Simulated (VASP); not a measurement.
# A VASP 6.6.1 single-point calculation on BaF2

INCAR

```
ISMEAR = -1
PREC = Accurate
GGA = PE
ENCUT = 520
LWAVE = .FALSE.
IBRION = -1
EDIFF = 1E-7
SIGMA = 0.02
NSW = 0
LREAL = Auto
NELM = 120
NBANDS = 19
LCHARG = .FALSE.
LASPH = .TRUE.
ISIF = 2
```

KPOINTS

```
KPOINTS created by Atomic Simulation Environment
0
Gamma
8 8 8
0 0 0
```

POSCAR

```
Ba F
 1.0000000000000000
     0.0000000000000000    3.0971637719783525    3.0971637719783525
     3.0971637719783525    0.0000000000000000    3.0971637719783525
     3.0971637719783525    3.0971637719783525    0.0000000000000000
 Ba  F
   1   2
Cartesian
  0.0000000000000000 -0.0000000000000000 -0.0000000000000000
  1.5485818859891760  1.5485818859891760  1.5485818859891760
  4.6457456579675283  4.6457456579675283  4.6457456579675283
```

The recommended PBE PAW datasets give the neutral cell 24 valence electrons.

Command

```
mpirun -np 1 vasp_std
```

OSZICAR

```
N       E                     dE             d eps       ncg     rms          rms(c)
DAV:   1     0.147753698803E+03    0.14775E+03   -0.13193E+04  1102   0.118E+03
DAV:   2    -0.111993954769E+02   -0.15895E+03   -0.15412E+03  1346   0.261E+02
DAV:   3    -0.187491362608E+02   -0.75497E+01   -0.75185E+01  1406   0.583E+01
DAV:   4    -0.188720189959E+02   -0.12288E+00   -0.12273E+00  1314   0.719E+00
DAV:   5    -0.188750555078E+02   -0.30365E-02   -0.30363E-02  1345   0.908E-01    0.858E+00
DAV:   6    -0.170861636798E+02    0.17889E+01   -0.75630E+00  1153   0.213E+01    0.424E+00
DAV:   7    -0.170802176262E+02    0.59461E-02   -0.28048E-01  1209   0.404E+00    0.221E+00
DAV:   8    -0.170980888949E+02   -0.17871E-01   -0.62860E-02  1125   0.264E+00    0.307E-01
DAV:   9    -0.171041612460E+02   -0.60724E-02   -0.11341E-02  1216   0.744E-01    0.137E-01
DAV:  10    -0.171071451321E+02   -0.29839E-02   -0.32011E-03  1153   0.370E-01    0.387E-02
DAV:  11    -0.171071353641E+02    0.97680E-05   -0.19097E-04  1277   0.108E-01    0.210E-02
DAV:  12    -0.171071555415E+02   -0.20177E-04   -0.51358E-05  1150   0.492E-02    0.326E-03
DAV:  13    -0.171071559813E+02   -0.43981E-06   -0.55831E-07  1259   0.603E-03    0.166E-03
DAV:  14    -0.171071565964E+02   -0.61512E-06   -0.31185E-07  1165   0.417E-03    0.399E-04
DAV:  15    -0.171071565991E+02   -0.27012E-08   -0.17318E-08   952   0.106E-03
   1 F= -.17107157E+02 E0= -.17107157E+02  d E =-.111620E-10
```

From OUTCAR

```
k-points           NKPTS =     29   k-points in BZ     NKDIM =     29   number of bands    NBANDS=     19

   NELECT =      24.0000    total number of electrons

   dimension x,y,z NGX =    36 NGY =   36 NGZ =   36
   dimension x,y,z NGXF=    72 NGYF=   72 NGZF=   72

  energy-cutoff  :      520.00
  volume of cell :       59.42
      direct lattice vectors                 reciprocal lattice vectors
     0.000000000  3.097163772  3.097163772    -0.161438024  0.161438024  0.161438024
     3.097163772  0.000000000  3.097163772     0.161438024 -0.161438024  0.161438024
     3.097163772  3.097163772  0.000000000     0.161438024  0.161438024 -0.161438024

 k-points in reciprocal lattice and weights: KPOINTS created by Atomic Simulation Env
   0.00000000  0.00000000  0.00000000       0.002
   0.12500000  0.00000000  0.00000000       0.016
   0.25000000  0.00000000  0.00000000       0.016
   0.37500000  0.00000000  0.00000000       0.016
   0.50000000  0.00000000  0.00000000       0.008
   0.12500000  0.12500000  0.00000000       0.012
   0.25000000  0.12500000  0.00000000       0.047
   0.37500000  0.12500000  0.00000000       0.047
   ...

 E-fermi :  -1.6042

 k-point     1 :       0.0000    0.0000    0.0000
  band No.  band energies     occupation
      1     -25.1528      2.00000
      2     -20.9965      2.00000
      3     -20.9437      2.00000
      4      -9.9850      2.00000
      5      -9.9850      2.00000
      6      -9.9850      2.00000
      7      -3.5624      2.00000
      8      -3.5624      2.00000
      9      -3.5624      2.00000
     10      -2.1377      2.00000
     11      -2.1377      2.00000
     12      -2.1377      2.00000
     13       4.7149      0.00000
     14       7.1300      0.00000
     15       7.1300      0.00000
     16       9.3484      0.00000
     17       9.3484      0.00000
     18       9.3484      0.00000
     19      13.4028      0.00000

 k-point     2 :       0.1250    0.0000    0.0000
  band No.  band energies     occupation
      1     -25.1230      2.00000
      2     -21.0111      2.00000
      3     -20.9807      2.00000
      4     -10.0135      2.00000
      5     -10.0096      2.00000
      6     -10.0096      2.00000
      7      -3.4957      2.00000
      8      -3.4957      2.00000
      9      -3.3972      2.00000
     10      -2.2483      2.00000
     11      -2.1598      2.00000
     12      -2.1598      2.00000
     13       5.0683      0.00000
     14       7.1206      0.00000
     15       7.1206      0.00000
     16       9.1601      0.00000
     17       9.3622      0.00000
     18       9.3622      0.00000
     19      12.7335      0.00000

 k-point     3 :       0.2500    0.0000    0.0000
  band No.  band energies     occupation
      1     -25.0486      2.00000
      2     -21.0907      2.00000
      3     -21.0310      2.00000
      4     -10.0752      2.00000
      5     -10.0672      2.00000
      6     -10.0672      2.00000
      7      -3.3422      2.00000
      8      -3.3422      2.00000
      9      -2.9965      2.00000
     10      -2.4743      2.00000
     11      -2.2028      2.00000
     12      -2.2028      2.00000
     13       5.8796      0.00000
     14       7.1112      0.00000
     15       7.1112      0.00000
     16       8.7418      0.00000
     17       9.4117      0.00000
     18       9.4117      0.00000
     19      11.7202      0.00000

 ...

  Total        0.9306710      0.9306710      0.9306710     -0.0000000     -0.0000000      0.0000000
  in kB       25.0948303     25.0948303     25.0948303     -0.0000000     -0.0000000      0.0000000
  external PRESSURE =      25.0948303 kB  Pullay stress =       0.0000000 kB

 POSITION                                       TOTAL-FORCE (eV/Angst)
 -----------------------------------------------------------------------------------
      0.00000      0.00000      0.00000        -0.000000     -0.000000     -0.000000
      1.54858      1.54858      1.54858        -0.000000     -0.000000     -0.000000
      4.64575      4.64575      4.64575         0.000000      0.000000      0.000000
 -----------------------------------------------------------------------------------
    total drift:                                0.000000      0.000000      0.000000

  FREE ENERGIE OF THE ION-ELECTRON SYSTEM (eV)
  ---------------------------------------------------
  free  energy   TOTEN  =       -17.1071565991 eV

  energy  without entropy=      -17.1071565991  energy(sigma->0) =      -17.10715660
```

It converged. Results: gap between bands v and c on the k mesh 6.77 eV; least direct gap on the k mesh 6.85 eV; pressure 2.5 GPa. Band v is the last that the valence electrons fill when counted band by band, and c is the next.

On sound settings PBE gives a gap of 6.77 eV on its mesh and a pressure of 2.5 GPa for the intended cell.

The run took about 54 s on one core of a shared host (Intel Xeon Platinum 8488C) and held 0.19 GiB at most.
